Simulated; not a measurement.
## Vibrational response of Mo₃WSe₈

Level of theory: DFT PBE, scalar-relativistic, plane waves, PAW. Cutoff 420 eV, 12×12×1 k-points (Γ-centred), fixed occupations. No spin polarisation. Phonons by linear response, acoustic sum rule imposed.

Equilibrium structure at this level:
```
CELL_PARAMETERS angstrom
3.32058 0.00000 0.00000
-1.66029 2.87571 0.00000
0.00000 0.00000 30.31879
ATOMIC_POSITIONS crystal
Mo 0.66667 0.33333 0.25044
Mo 0.66667 0.33333 0.74956
Mo 0.33333 0.66667 0.50000
W 0.33333 0.66667 0.00000
Se 0.33333 0.66667 0.30549
Se 0.33333 0.66667 0.80460
Se 0.66667 0.33333 0.05536
Se 0.66667 0.33333 0.55504
Se 0.33333 0.66667 0.19540
Se 0.33333 0.66667 0.69451
Se 0.66667 0.33333 0.94464
Se 0.66667 0.33333 0.44496
```

It was reached by relaxing an invented guess, and it needn't be the stable form of this composition. Spin–orbit coupling is left out, which matters for heavy elements. Modes under 40 cm⁻¹ are poorly fixed. No dispersion correction is applied, so modes and constants that involve weak contacts between layers, chains or molecules come out too soft.

Optical modes at Γ (transverse, no macroscopic field):
| frequency (cm⁻¹) | degeneracy | IR intensity of the level ((D/Å)²/amu) |
| --- | --- | --- |
| ≈0 | 2 | 0.00 |
| ≈0 | 2 | 0.00 |
| ≈0 | 2 | 0.00 |
| ≈0 | 1 | 0.00 |
| 5 | 1 | 0.00 |
| 7 | 1 | 0.00 |
| 162 | 2 | 0.00 |
| 162 | 2 | 0.00 |
| 162 | 2 | 0.00 |
| 168 | 2 | 0.00 |
| 235 | 1 | 0.00 |
| 235 | 1 | 0.00 |
| 235 | 1 | 0.00 |
| 239 | 2 | 0.75 |
| 241 | 1 | 0.00 |
| 277 | 2 | 6.19 |
| 277 | 2 | 0.00 |
| 277 | 2 | 0.98 |
| 298 | 1 | 0.03 |
| 343 | 1 | 0.21 |
| 343 | 1 | 0.00 |
| 343 | 1 | 0.00 |

All 33 optical modes at Γ are real: no displacement of atoms at fixed cell lowers the energy to second order. Strains and modes at other wave vectors aren't tested by this run.

| Item | Value |
| --- | --- |
| Electronic dielectric constant ε∞ (principal values) | 3.98, 14.12, 14.12 |
| Static dielectric constant ε0 (principal values) | 4.0, 14.5, 14.5 |
| Refractive index √ε∞, mean | 3.28 |
| Kohn–Sham gap on the mesh | 1.22 eV |
| Cost | 19 min on 4 threads of Intel(R) Xeon(R) Processor @ 2.70GHz, with other jobs on the host, peak memory 5.4 GiB |

Born effective charges (e):
```
       atom   Z*xx   Z*yy   Z*zz   mean
Mo (atom 1)  -1.76  -1.76  -0.42  -1.31
Mo (atom 3)  -1.76  -1.76  -0.43  -1.32
 W (atom 4)  -1.17  -1.17  -0.35  -0.90
Se (atom 5)   0.88   0.88   0.21   0.66
Se (atom 7)   0.59   0.59   0.17   0.45
```
